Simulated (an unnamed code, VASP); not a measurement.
**One calculation of TiO, two programs**

```
Ti O
1.0
     3.00939    0.00000    0.00000
     0.00000    3.00939    0.00000
     0.00000    0.00000    3.68042
Ti O
1 1
Cartesian
  0.0000 0.0000 0.0000
  0.0000 0.0000 1.8402
```

The cell was built by a generator and needn't be a form met in nature.

Alike in both runs: task relaxation of cell and atoms; functional revPBE; k mesh 9 × 9 × 7; occupations fermi-dirac, width 0.05 eV; no spin polarisation.

```csv
,VASP,unnamed code
version,VASP 6.6.1,unnamed code
potentials or method,"VASP PAW PBE potentials, release 64 (Ti_sv, O)",unnamed-code PAW
plane-wave cutoff (eV),600,420
valence electrons in the cell,18,18
```

```tsv
	VASP	unnamed code	unnamed code less VASP
gap on the k mesh at the Fermi level, each at its own relaxed structure (eV)	none	none	-
relaxed volume (Å³/atom)	17.22	17.27	+0.051
relaxed cell length with the largest relative difference (Å)	3.052	3.058	+0.0059
energy change over the relaxation (meV/atom)	-3	-3	-0.5
```

A gap of «none» marks a metal or a gap that the smearing closes.

Caveats: semilocal functionals often make such compounds metallic where correlation or magnetic order opens a gap, which also shifts bond lengths; the PAW data sets were made with another functional, which shifts forces and pressure a little (VASP); the plane-wave basis is chosen anew once the cell has moved, so the energies of steps on either side of that aren't comparable (unnamed code); the pressure holds a Pulay correction of +0.3 GPa for the finite cutoff (unnamed code); the PAW data sets come from PBE, with cores solved anew for the run's functional, which leaves a small shift of forces and pressure (unnamed code).

Time and hardware:

- unnamed code: 7 s of wall time on 2 threads of an Arm Neoverse V2, started by `dft run input.yaml --threads 2 --pin off --max-ram 5632MiB --backend cpu --events-out ev --progress --plain --runs-dir out`.

Each time is that of a single run on a shared host, so it is rough. The unnamed code's time covers its whole relaxation, of 7 steps. The unnamed code was a development build.
